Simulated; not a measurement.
A generator proposed this cell of KScAuC6N6.

```cif
data_structure
_symmetry_space_group_name_H-M 'P 1'
_symmetry_Int_Tables_number 1
_cell_length_a 7.3532
_cell_length_b 7.3532
_cell_length_c 7.3532
_cell_angle_alpha 60.000
_cell_angle_beta 60.000
_cell_angle_gamma 60.000
_cell_volume 281.13
loop_
_atom_site_label
_atom_site_type_symbol
_atom_site_fract_x
_atom_site_fract_y
_atom_site_fract_z
_atom_site_occupancy
K1 K 0.75000 0.75000 0.75000 1
Sc1 Sc 0.00000 0.00000 0.00000 1
C1 C 0.80556 0.19444 0.19444 1
C2 C 0.19444 0.19444 0.80556 1
C3 C 0.80556 0.19444 0.80556 1
C4 C 0.19444 0.80556 0.80556 1
C5 C 0.80556 0.80556 0.19444 1
C6 C 0.19444 0.80556 0.19444 1
Au1 Au 0.50000 0.50000 0.50000 1
N1 N 0.69305 0.30695 0.30695 1
N2 N 0.30695 0.30695 0.69305 1
N3 N 0.69305 0.30695 0.69305 1
N4 N 0.30695 0.69305 0.69305 1
N5 N 0.69305 0.69305 0.30695 1
N6 N 0.30695 0.69305 0.30695 1
```

These are results of DFT PBE, scalar-relativistic, plane waves, PAW, not measurements. Plane waves to 420 eV, a k mesh through Γ of 4×4×4 on the computed 15-atom cell and Gaussian smearing (0.10 eV); collinear spin from starting moments 0.0 0.0 0.0 0.0 0.0 0.0 0.0 0.0 1.0 0.0 0.0 0.0 0.0 0.0 0.0 μB.

The zero of energy is the elements' standard structures at the same level (N₂ as a molecule); no fitted shifts are applied.

Problem. How far from equilibrium is it?

Solution. The pressure is 18.1 GPa (it wants to expand), the largest force is 3.13 eV/Å, and the energy is +0.76 eV/atom against the elements. The shortest distance is 1.17 Å.

Problem. Is it a good guess?

Solution. A rough one: relaxing gains about 0.41 eV/atom (the start's value is from the coarse mesh, so the gain is rough) in 13 ionic steps and ends at +0.36 eV/atom on the finer mesh. The symmetry stays F-43m (No. 216). The volume per atom grows by 38.6 %, from 18.7 to 26.0 Å³. The shortest distance stays 1.17 Å (C–N). Conventional cell: a = 11.593 Å. K is surrounded by 12 C at 4.14 Å and 12 N at 4.14 Å (long against covalent radii, as for large ions); Sc has 6 C at 2.31 Å; C has 1 N at 1.17 Å, 1 Sc at 2.31 Å, 4 C at 3.27 Å, 1 Au at 3.48 Å and 2 K at 4.14 Å; Au has 6 N at 2.31 Å; N is surrounded by 1 C at 1.17 Å, 1 Au at 2.31 Å, 4 N at 3.27 Å, 1 Sc at 3.48 Å and 2 K at 4.14 Å.

The last run used collinear spin, a 6×6×6 mesh for its 15-atom cell and Gaussian smearing of 0.10 eV. These runs have no spin–orbit coupling, which can matter for Au. The reference form of C is held partly by dispersion forces, which this level lacks. The magnetic state reached may not be the lowest. The relaxation can't lower the symmetry of the start, and the grade says only how near the guess is to its own end. A structure relaxed within its symmetry needn't be a true minimum.

Wall-clock times with 15 atoms in the input, where recorded: PBE single point, 17 s; PBE cell relaxation (2 runs), 81 s to 1.9 min each. They ran on one thread of AMD EPYC 9R45 (Zen 5). Launch command: `dft run input.yaml --threads 1 --pin off --max-ram 2560MiB --backend cpu --events-out ev --progress --plain --runs-dir out`. This isn't a like-for-like benchmark. The hosts were shared, and the program was a development build.
